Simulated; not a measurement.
## Structure relaxation of AsIr3

Level of theory: DFT PBE, scalar-relativistic, plane waves, PAW.

The start puts AsIr3 on the BiF3 (D0_3) structure type (Fm-3m, No. 225), with As in place of Bi, Ir in place of F, at a guessed volume.

The final relaxation ran on this input, with the default PAW datasets:

```yaml
crystal:
  lattice:
    - [0.0, 3.1254251313, 3.1254251313]
    - [3.1254251313, 0.0, 3.1254251313]
    - [3.1254251313, 3.1254251313, 0.0]
  atoms:
    - { symbol: As, position: [0.0, 0.0, 0.0] }
    - { symbol: Ir, position: [0.5, 0.5, 0.5] }
    - { symbol: Ir, position: [0.25, 0.25, 0.25] }
    - { symbol: Ir, position: [0.75, 0.75, 0.75] }
basis:
  ecutwfc: 420
kpoints:
  mp_grid: { grid: [14, 14, 14] }
hamiltonian:
  xc: pbe
scf:
  occupations: { method: gaussian, width: 0.1 }
output:
  forces: true
  stress: true
  eigenvalues: true
relax:
  adjacent_minimum: "off"
  f_tol: 0.01
  max_steps: 80
  cell: { stress_tol: 0.05 }
```

Launched as:

```bash
dft run input.yaml --threads 1 --pin off --max-ram 2560MiB --backend cpu --events-out ev --progress --plain --runs-dir out
```

It took 42 s on 1 thread of Arm Neoverse V2, on a shared host, peak memory 0.47 GiB.

The program printed at the end:

```
SCF converged after 7 iterations
Free energy (F): -40660.038005 eV
Harris-Foulkes:  -40660.038005 eV  (|F-HF|=1.46e-11)
Internal energy: -40660.004957 eV  (E = F + TS)
E sigma→0 (E₀):  -40660.021481 eV
Entropy (-TS):   -0.033048 eV (-8.262 meV/atom)
Fermi energy:    21.705459 eV
--- Per-component energies (eV) ---
  E_band       = -496.071600
  E_kinetic    = 1975.730274
  E_local      = -4726.162720  (includes V_loc(G=0)·N_el)
  E_nonlocal   = -448.198784
  E_hartree    = 2074.077959
  E_xc         = -882.422708
  E_vxc        = -978.556374  (∫ρ·V_xc dr)
  E_paw        = -29507.662105  (= ΣΔE_a)
  E_vpaw       = -467.040086  (= ΣTr[D̂ρ^β])
  E_aug_tail   = 0.000172  (compensation charges beyond the density's cutoff)
  E_ewald      = -9145.367045
  E_smearing   = -0.033048  (= −TS)
  E_closure    = 0.000000  (closes the sum)
  Σ components = -40660.038005   (vs F -40660.038005, Δ=0.00e0)
--- Forces (eV/Å), atoms counted from 1 ---
  atom   1  As     0.00000000     0.00000000     0.00000000
  atom   2  Ir     0.00000000     0.00000000     0.00000000
  atom   3  Ir     0.00000000     0.00000000     0.00000000
  atom   4  Ir     0.00000000     0.00000000     0.00000000
  max |Σ_I F_I| component: 7.40e-17 eV/Å
--- Stress (GPa, compression-positive) ---
        0.000064       0.000000       0.000000
        0.000000       0.000064       0.000000
        0.000000       0.000000       0.000064
  P = ⅓ Tr σ = 0.0001 GPa (0.001 kbar)
--- Relaxed structure (3 steps of the walk, 2 accepted, 1 SCFs on fresh bases) ---
  F+E_penalty+E_count = -40660.03800537 eV   max|allowed force component| = 2.220e-16 eV/Å   (the final SCF, on the basis selected at the relaxed cell)
  cell:  # Å, volume = 60.9989 Å³
    - [0.0, 3.124382, 3.124382]
    - [3.124382, 0.000000, 3.124382]
    - [3.124382, 3.124382, 0.000000]
  atoms:
    - { symbol: As, position: [0.000000, 0.000000, 0.000000] }
    - { symbol: Ir, position: [0.5, 0.5, 0.5] }
    - { symbol: Ir, position: [0.25, 0.25, 0.25] }
    - { symbol: Ir, position: [0.75, 0.75, 0.75] }
```

Absolute energies hang on the potentials; compare differences alone.

The result has space group Fm-3m (No. 225). As has 8 Ir at 2.71 Å and 6 Ir at 3.12 Å; around Ir on Wyckoff site b (1 atom of the primitive cell) lie 8 Ir at 2.71 Å and 6 As at 3.12 Å; Ir on Wyckoff site c (2 atoms of the primitive cell) is coordinated by 4 As at 2.71 Å, 4 Ir at 2.71 Å and 6 Ir at 3.12 Å.

Against the elements it lies at 0.51 eV/atom. Formation energies are uncorrected and refer to the elements' standard structures at the same level.

For metals, differences of a few meV/atom aren't resolved. Spin–orbit coupling is left out.

A structure relaxed within its symmetry needn't be a true minimum.